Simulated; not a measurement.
Theory: DFT PBE, scalar-relativistic, plane waves, PAW. Cutoff 420 eV, Γ-centred meshes of about 0.25 Å⁻¹ or finer for metals and 0.3 Å⁻¹ for insulators (2π included), Gaussian smearing. No spin polarisation.

All energies are static (0 K, no zero-point motion).

Two forms of Hf5Cl2 were relaxed alike.

A.

```yaml
crystal:
  lattice:
    - [3.25311, 0.00000, 0.00000]
    - [-1.62656, 2.81728, 0.00000]
    - [0.00000, 0.00000, 17.96407]
  atoms:
    - { symbol: Hf, position: [0.66667, 0.33333, 0.28166] }
    - { symbol: Hf, position: [0.33333, 0.66667, 0.71834] }
    - { symbol: Hf, position: [0.00000, 0.00000, 0.00000] }
    - { symbol: Hf, position: [0.66667, 0.33333, 0.85633] }
    - { symbol: Hf, position: [0.33333, 0.66667, 0.14367] }
    - { symbol: Cl, position: [0.33333, 0.66667, 0.38333] }
    - { symbol: Cl, position: [0.66667, 0.33333, 0.61667] }
```

B.

```yaml
crystal:
  lattice:
    - [1.63975, 0.94671, 17.77910]
    - [-1.63975, 0.94671, 17.77910]
    - [0.00000, -1.89342, 17.77910]
  atoms:
    - { symbol: Hf, position: [0.23950, 0.23950, 0.23950] }
    - { symbol: Hf, position: [0.76050, 0.76050, 0.76050] }
    - { symbol: Hf, position: [0.00000, 0.00000, 0.00000] }
    - { symbol: Hf, position: [0.61827, 0.61827, 0.61827] }
    - { symbol: Hf, position: [0.38173, 0.38173, 0.38173] }
    - { symbol: Cl, position: [0.87236, 0.87236, 0.87236] }
    - { symbol: Cl, position: [0.12764, 0.12764, 0.12764] }
```

Question: Which form is favoured at zero pressure, and by what margin per atom?

Answer: B is lower, by 33 meV/atom. A has space group P-3m1 (No. 164), 23.5 Å³/atom and no gap on its mesh; B has space group R-3m (No. 166), 23.7 Å³/atom and no gap. In A, around Hf on a site of symmetry 3m lie 3 Cl at 2.62 Å and 9 Hf at 3.11–3.25 Å; Hf on a site of symmetry -3m has 12 Hf at 3.19–3.25 Å; around Cl lie 3 Hf at 2.62 Å and 6 Cl at 3.25 Å; 1 more site not described. In B, Hf on a site of symmetry 3m has 3 Cl at 2.61 Å, 3 Hf at 3.08 Å and 6 Hf at 3.28 Å; around Hf on a site of symmetry -3m lie 12 Hf at 3.20–3.28 Å; Cl has 3 Hf at 2.61 Å and 6 Cl at 3.28 Å; 1 more site not described. Both come from trial cells of a structure search, whose lowest cell (P6_3/mmc, 23.7 Å³/atom) lies 29 meV/atom below the lower of the two.

Spin–orbit coupling, which can matter for Hf, is left out. With atoms moved at random, A came back. B had no clear such test and can be a saddle point. Some structure types and database cells were kept out of the candidates from the start, so a known form may be missing.

Run times: 3 of the runs behind this (PBE cell relaxation; inputs of 7 to 14 atoms) took 2.8 to 11 min of wall time each, on one thread of Intel Xeon 6975P-C (Granite Rapids). Launch command: `dft run input.yaml --threads 1 --pin off --max-ram 2560MiB --backend cpu --events-out ev --progress --plain --runs-dir out`. The hosts were shared, so the times are rough. The program was a development build.
